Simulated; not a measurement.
## CsCl-type SmP

The computed numbers are results of PBEsol, scalar-relativistic (collinear spin) in a plane-wave PAW code at 420 eV, Γ-centred 10×10×10 mesh, 0.05 eV Gaussian smearing. The datasets are the program's generated set soft_2.

```cif
data_structure
_symmetry_space_group_name_H-M 'P 1'
_symmetry_Int_Tables_number 1
_cell_length_a 3.4893
_cell_length_b 3.4893
_cell_length_c 3.4893
_cell_angle_alpha 90.000
_cell_angle_beta 90.000
_cell_angle_gamma 90.000
_cell_volume 42.48
loop_
_atom_site_label
_atom_site_type_symbol
_atom_site_fract_x
_atom_site_fract_y
_atom_site_fract_z
_atom_site_occupancy
Sm1 Sm 0.00000 0.00000 0.00000 1
P1 P 0.50000 0.50000 0.50000 1
```

The start was a prototype's sites filled with these elements. The Crystallography Open Database lists the compound in space group Fm-3m (rock salt), so this is a trial structure.

Magnetic state: ferromagnetic, site spin moments Sm 5.46; P -0.14 μB.

Path: Γ–X–M–Γ–R–X | R–M, with Γ = (0.000, 0.000, 0.000), X = (0.000, 0.500, 0.000), M = (0.500, 0.500, 0.000), R = (0.500, 0.500, 0.500) in reciprocal vectors of the calculation's cell.

Q: Is it a metal or an insulator, and if it has a gap, where are the band edges on this path?

A: A metal: bands cross the Fermi level.

Levels between -3 and 5 eV from the Fermi level at the path's named points:
| point | spin | below E_F (eV) | above E_F (eV) |
| --- | --- | --- | --- |
| Γ | up | -0.49 -0.49 -0.49 -0.47 -0.47 -0.34 -0.34 -0.34 | 0.14 1.43 1.43 1.43 |
| Γ | down |  | 0.20 0.20 0.53 0.53 0.53 3.27 3.63 3.63 3.63 4.11 4.11 4.11 |
| X | up | -0.56 -0.56 -0.54 -0.28 -0.28 -0.15 | 0.05 0.05 0.08 0.79 |
| X | down | -0.46 -0.46 | 1.68 2.86 3.14 3.38 3.52 3.52 3.89 3.89 |
| M | up | -2.21 -2.21 -0.43 -0.17 -0.11 -0.11 -0.09 -0.09 | 0.07 0.11 2.17 2.85 2.85 3.67 |
| M | down | -1.96 -1.96 | 0.78 0.81 3.44 3.44 3.46 3.46 3.84 3.87 3.87 3.95 3.95 4.13 |
| R | up | -0.19 -0.19 -0.19 -0.08 -0.08 -0.08 | 0.27 |
| R | down |  | 3.39 3.51 3.51 3.51 3.90 3.90 3.90 |

Without a U the open 4f shell is pinned at the Fermi level, an artefact: in the real crystal it splits into occupied and empty levels away from it, and its large orbital moment is missing here. Scalar-relativistic only: spin–orbit splittings of the heavy atoms' levels are missing. The run wasn't fully tested for a lower electronic state. Site moments are of spin, integrated over atomic spheres. No antiparallel order was tried.

The state of the open shells isn't shown to be the lowest, and forces and pressures are less sure for it.

The run behind this (2 atoms in its input, 3 SCF iterations) took 7.4 s (wall time) on 4 threads (processor not recorded). The program was a development build.
